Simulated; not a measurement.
## MgHg3Te4 (ordering on zincblende): the band gap by level of theory

All numbers come from a PAW code. All values are calculated for a non-magnetic cell, which may be hypothetical.

Structure: MgHg3Te4, ordered on the zincblende lattice (P-43m) with 8 atoms a cell, at its r2SCAN minimum. The symmetry is P-43m (No. 215, cubic); a = 6.546 Å in the conventional setting, 35.06 Å³ an atom. Mg has 4 Te at 2.80 Å; Te has 1 Mg at 2.80 Å and 3 Hg at 2.85 Å; Hg has 4 Te at 2.85 Å.

```
Mg Te Hg
1.0
     6.54560    0.00000    0.00000
     0.00000    6.54560    0.00000
     0.00000    0.00000    6.54560
Mg Te Hg
1 4 3
Direct
  0.00000 0.00000 0.00000
  0.24720 0.24720 0.24720
  0.75280 0.75280 0.24720
  0.75280 0.24720 0.75280
  0.24720 0.75280 0.75280
  0.50000 0.50000 0.00000
  0.50000 0.00000 0.50000
  0.00000 0.50000 0.50000
```

Relaxed lattice by functional, symmetry kept:
```json
{"functional": "PBE", "k mesh": "4×4×4", "a (Å)": "6.618", "volume (Å³/atom)": "36.23"}
{"functional": "r2SCAN", "k mesh": "4×4×4", "a (Å)": "6.546", "volume (Å³/atom)": "35.06"}
```

On this one geometry the levels give:

| level | k mesh | gap (eV) | kind | edges | least direct gap (eV) |
| --- | --- | --- | --- | --- | --- |
| PBE | 4×4×4 | 0 | – | – | – |
| PBE+SOC | 4×4×4 | 0 | – | – | – |
| r2SCAN | 4×4×4 | 0.35 | direct | Γ | 0.35 |
| HSE06 | 2×2×2 | 0.74 | direct | Γ | 0.74 |

All runs use a smearing of 0.02 eV.
Wave cutoffs: 420 eV, 500 eV (r2SCAN).

HSE06 gives a direct gap of 0.74 eV at Γ. PBE+SOC gives a gap of zero: filled and empty bands touch at Γ.

The levels disagree on the kind of gap: direct with r2SCAN, HSE06; zero gap with PBE, PBE+SOC.

Only the levels marked +SOC include spin-orbit coupling.

The meshes of the hybrids are coarse, so their gaps aren't converged to the digits shown.

Time and hardware: 6 timed runs behind this (inputs of 8 atoms) took 8.8 to 58 s of wall time each (median 26 s), on 2 threads of AMD EPYC 7R13 (Zen 3), plus one NVIDIA H100 GPU for 2 of the runs. Of these: r2SCAN single point, 16 s on 2 threads; PBE relaxation, 26 s on 2 threads; PBE band structure, 27 s on 2 threads; HSE06 single point, 32 s on one NVIDIA H100 GPU, with 2 threads; r2SCAN relaxation, 58 s on 2 threads. Each time covers all that its run computed. The hosts were shared, so the times are rough. The program was a development build.
